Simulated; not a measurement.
**What a trial cell of Y2Pd2Pb relaxes into**

All numbers below come from DFT PBE, scalar-relativistic, plane waves, PAW. Cutoff 420 eV, Γ-centred k mesh, Gaussian smearing, no spin polarisation in the final step.

The start puts Y2Pd2Pb on the ThCr2Si2 structure type (I4/mmm, No. 139), with Pb in place of Th, Y in place of Cr, Pd in place of Si, at a guessed volume.

```
Y Pd Pb
1.0
    -2.18027    2.18027    5.72050
     2.18027   -2.18027    5.72050
     2.18027    2.18027   -5.72050
Y Pd Pb
2 2 1
Direct
  0.25000 0.75000 0.50000
  0.75000 0.25000 0.50000
  0.62600 0.62600 0.00000
  0.37400 0.37400 0.00000
  0.00000 0.00000 0.00000
```

Cell and atoms relax at zero pressure; the relaxation can't lower the symmetry of the start. After a coarse first stage the cell is made exact in the group found at 0.06 Å.

Energies over the elements count from the elements' standard structures at the same level, with no empirical corrections.

Question: Describe the relaxed structure.

Answer: It keeps I4/mmm (No. 139), but not the shape of the type it started on. Conventional cell: a = 5.439 Å, c = 8.402 Å. Y has 4 Pd at 2.85 Å; Pd is coordinated by 1 Pd at 2.51 Å, 4 Y at 2.85 Å and 1 Pb at 2.95 Å; around Pb lie 2 Pd at 2.95 Å and 8 Y at 3.44 Å (next Pd at 4.04 Å).

```cif
data_structure
_symmetry_space_group_name_H-M 'I4/mmm'
_symmetry_Int_Tables_number 139
_cell_length_a 5.4387
_cell_length_b 5.4387
_cell_length_c 8.4021
_cell_angle_alpha 90.000
_cell_angle_beta 90.000
_cell_angle_gamma 90.000
_cell_volume 248.53
loop_
_atom_site_label
_atom_site_type_symbol
_atom_site_symmetry_multiplicity
_atom_site_Wyckoff_symbol
_atom_site_fract_x
_atom_site_fract_y
_atom_site_fract_z
_atom_site_occupancy
Y1 Y 4 d 0.50000 0.00000 0.25000 1
Pd1 Pd 4 e 0.50000 0.50000 0.14911 1
Pb1 Pb 2 a 0.00000 0.00000 0.00000 1
```

Question: What are its volume, energy, density and gap?

Answer: The volume per atom is 24.85 Å³. The density is 7.99 g/cm³ and the energy over the elements is -0.60 eV/atom. The gap on the 10×10×10 mesh is 0 eV (a metal).

The final run used a 10×10×10 mesh on its 5-atom cell and 0.10 eV smearing. The k mesh leaves about 4 meV/atom of noise in metals. Spin–orbit coupling is left out. A structure relaxed within its symmetry needn't be a true minimum.

Cost: 3 runs of about 4.5 core-minutes in all, on Arm Neoverse V2 (shared hosts).